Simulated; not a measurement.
Property card for VS2

Computed with DFT PBE+D3(BJ), scalar-relativistic, plane waves, PAW.

Cutoff 420 eV; k points 12×12×4 on the computed 6-atom cell (Γ-centred); Gaussian smearing, width 0.10 eV; no spin polarisation.

The structure is relaxed at this level of theory with its symmetry kept, and needn't be the ground state of this composition.

```yaml
crystal:
  lattice:
    - [3.13315, 0.00000, 0.00000]
    - [-1.56657, 2.71339, 0.00000]
    - [0.00000, 0.00000, 11.47105]
  atoms:
    - { symbol: V, position: [0.66667, 0.33333, 0.11333] }
    - { symbol: V, position: [0.33333, 0.66667, 0.61333] }
    - { symbol: S, position: [0.33333, 0.66667, 0.98508] }
    - { symbol: S, position: [0.00000, 0.00000, 0.24169] }
    - { symbol: S, position: [0.66667, 0.33333, 0.48508] }
    - { symbol: S, position: [0.00000, 0.00000, 0.74169] }
```

```json
{
  "Space group": "P6_3mc (No. 186)",
  "Volume per atom": "109.7 bohr³",
  "Kohn–Sham band gap": "none (metal)",
  "Density of states at the Fermi level": "4.6 states/eV per cell",
  "Orbital (Löwdin) character within 0.5 eV of the Fermi level": "V 3d 73 %, S 3p 24 %",
  "Bader charge by site (e)": "V (2 in the cell) 1.42, S (2 in the cell) -0.71, S (2 in the cell) -0.71"
}
```

A magnetic start lost its moments in a first run, so spin was left out; other magnetic orders weren't tried.

The cell was found from a structure generator's guess, not taken from experiment. Löwdin shares on free-atom orbitals overweight diffuse shells.

Wall-clock times with 6 atoms in the input, where recorded: PBE+D3(BJ) single point (2 runs), 30 s to 4.1 min each; PBE+D3(BJ) cell relaxation, 7.5 min. They ran on one thread of Intel Xeon at 2.5 GHz (Skylake/Cascade Lake). Launch command: `dft run input.yaml --threads 1 --pin off --max-ram 2560MiB --backend cpu --events-out ev --progress --plain --runs-dir out`. Each time covers all that its run computed. The hosts were shared, and the program was a development build.
